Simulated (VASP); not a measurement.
# CNH: screened Coulomb integrals of an active space by constrained RPA, by functional

CNH, molecule in box, 3 atoms in the cell. R2SCAN, constrained RPA for the effective Coulomb interaction; PAW potentials C_GW, N_GW, H_GW (PBE set).

Room added around the molecule (Å): 9; Target states: HOMO-1 to LUMO+1; Empty bands asked for: 301; Cutoff of the response function (eV): 80.

## Input

INCAR.step1:
```
SYSTEM = HCN
ENCUT = 420
PREC = Accurate
ISMEAR = -1
SIGMA = 0.02
LASPH = .True.
EDIFF = 1E-7
METAGGA = R2SCAN
LMIXTAU = .True.
ALGO = Normal
NELM = 150
LWAVE = .True.
LCHARG = .False.
```

INCAR.step2, as INCAR.step1 but for:
```
- NELM = 150
+ NELM = 40
+ NELMIN = 12
+ NBANDS = 306
+ LOPTICS = .True.
```

INCAR.step3:
```
SYSTEM = HCN
ENCUT = 420
PREC = Accurate
ISMEAR = -1
SIGMA = 0.02
LASPH = .True.
METAGGA = R2SCAN
LMIXTAU = .True.
ALGO = CRPA
NBANDS = 312
ENCUTGW = 80
PRECFOCK = Fast
LOCALIZED_BASIS = BLOCH
LWAVE = .False.
LCHARG = .False.
NCRPA_BANDS = 4 5 6 7
NTARGET_STATES = 4 5 6 7
```

KPOINTS:
```
k-points
0
Gamma
  1 1 1
```

POSCAR:
```
HCN
1.0
    9.5000000000      0.0000000000      0.0000000000
    0.0000000000     11.1000000000      0.0000000000
    0.0000000000      0.0000000000      9.5000000000
C N H
1 1 1
Direct
    0.4991157900      0.4967027000      0.4991105300
    0.5262315800      0.5944864900      0.5265631600
    0.4737684200      0.4055135100      0.4734368400
```

Commands (each step's output is kept before the next begins):
```
cat potpaw_PBE.64/C_GW/POTCAR potpaw_PBE.64/N_GW/POTCAR potpaw_PBE.64/H_GW/POTCAR > POTCAR
cp INCAR.step1 INCAR
mpirun -np 8 vasp_std > vasp.out
cp INCAR.step2 INCAR
mpirun -np 8 vasp_std > vasp.out
cp INCAR.step3 INCAR
mpirun -np 8 vasp_std > vasp.out
```

## Result

- Screened Coulomb integral, mean over all pairs of target states (eV): 9.85
- Bare Coulomb integral, mean over all pairs (eV): 12.04

Target levels:

| Band | Energy (eV) | Occupation |
|---|---|---|
| 4 | -9.18 | 1.00 |
| 5 | -9.18 | 1.00 |
| 6 | -0.49 | 0.00 |
| 7 | -0.49 | 0.00 |

Screened density-density integrals (eV):

| Band | 4 | 5 | 6 | 7 |
|---|---|---|---|---|
| 4 | 11.58 | 10.55 | 9.97 | 9.30 |
| 5 | 10.55 | 11.58 | 9.29 | 9.98 |
| 6 | 9.97 | 9.29 | 9.40 | 8.70 |
| 7 | 9.30 | 9.98 | 8.70 | 9.42 |

Screened exchange integrals (eV):

| Band | 4 | 5 | 6 | 7 |
|---|---|---|---|---|
| 4 | 11.58 | 0.55 | 1.94 | 0.34 |
| 5 | 0.55 | 11.58 | 0.34 | 1.94 |
| 6 | 1.94 | 0.34 | 9.40 | 0.38 |
| 7 | 0.34 | 1.94 | 0.38 | 9.42 |

Bare density-density integrals (eV):

| Band | 4 | 5 | 6 | 7 |
|---|---|---|---|---|
| 4 | 14.59 | 13.45 | 12.10 | 11.37 |
| 5 | 13.45 | 14.59 | 11.35 | 12.12 |
| 6 | 12.10 | 11.35 | 11.02 | 10.27 |
| 7 | 11.37 | 12.12 | 10.27 | 11.06 |

Limits: bands 4 and 5 have equal energies; bands 6 and 7 have equal energies, and equal levels are mixed arbitrarily, so single integrals with them aren't fixed.

VASP 6.6.1 took 135 s on 8 cores (Intel Xeon Platinum 8488C (Sapphire Rapids)), a shared host.
